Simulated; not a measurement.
**Zn3Se2S: computed properties**

All numbers below come from DFT PBE, scalar-relativistic, plane waves, PAW.

Plane waves to 420 eV, a k mesh through Γ of 6×6×4 on the computed 12-atom cell and Gaussian smearing (0.02 eV); no spin polarisation.

The structure is relaxed at this level of theory with its symmetry kept, and needn't be the ground state of this composition.

```yaml
crystal:
  lattice:
    - [5.97127, -3.44503, 0.00000]
    - [5.97127, 3.44503, 0.00000]
    - [0.00000, 0.00000, 6.52746]
  atoms:
    - { symbol: Zn, position: [0.16631, 0.51215, 0.99965] }
    - { symbol: Zn, position: [0.84450, 0.15550, 0.01656] }
    - { symbol: Zn, position: [0.48785, 0.83369, 0.99965] }
    - { symbol: Zn, position: [0.51215, 0.16631, 0.49965] }
    - { symbol: Zn, position: [0.15550, 0.84450, 0.51656] }
    - { symbol: Zn, position: [0.83369, 0.48785, 0.49965] }
    - { symbol: Se, position: [0.16679, 0.50344, 0.37950] }
    - { symbol: Se, position: [0.49656, 0.83321, 0.37950] }
    - { symbol: Se, position: [0.50344, 0.16679, 0.87950] }
    - { symbol: Se, position: [0.83321, 0.49656, 0.87950] }
    - { symbol: S, position: [0.83746, 0.16254, 0.38014] }
    - { symbol: S, position: [0.16254, 0.83746, 0.88014] }
```

(1) Formation energy from the elements' standard states (uncorrected)?

(2) Kohn–Sham band gap?

(3) Orbital (Löwdin) character of the top 1 eV of the valence band?

(4) Orbital (Löwdin) character of the lowest 1 eV of the conduction band?

Answers

(1) -0.742 eV/atom.

(2) 1.47 eV.

(3) Se 4p 72 %, S 3p 18 %.

(4) Zn 4s 57 %, Se 4s 14 %, Se 4p 12 %, S 3s 8 %.

The cell was found from a structure generator's guess, not taken from experiment. Kohn–Sham gaps at this level usually fall short of measured ones. Löwdin shares on free-atom orbitals overweight diffuse shells in the empty bands.

Wall times with 12 atoms in the input, where recorded: PBE cell relaxation, 3.6 min; PBE single point, 6.4 min. They ran on 4 threads of Intel Xeon at 2.5 GHz (Skylake/Cascade Lake). Launch command: `dft run input.yaml --threads 4 --pin off --max-ram 8192MiB --backend cpu --events-out ev --progress --plain --runs-dir out`. This isn't a like-for-like benchmark. The hosts were shared, and the program was a development build.
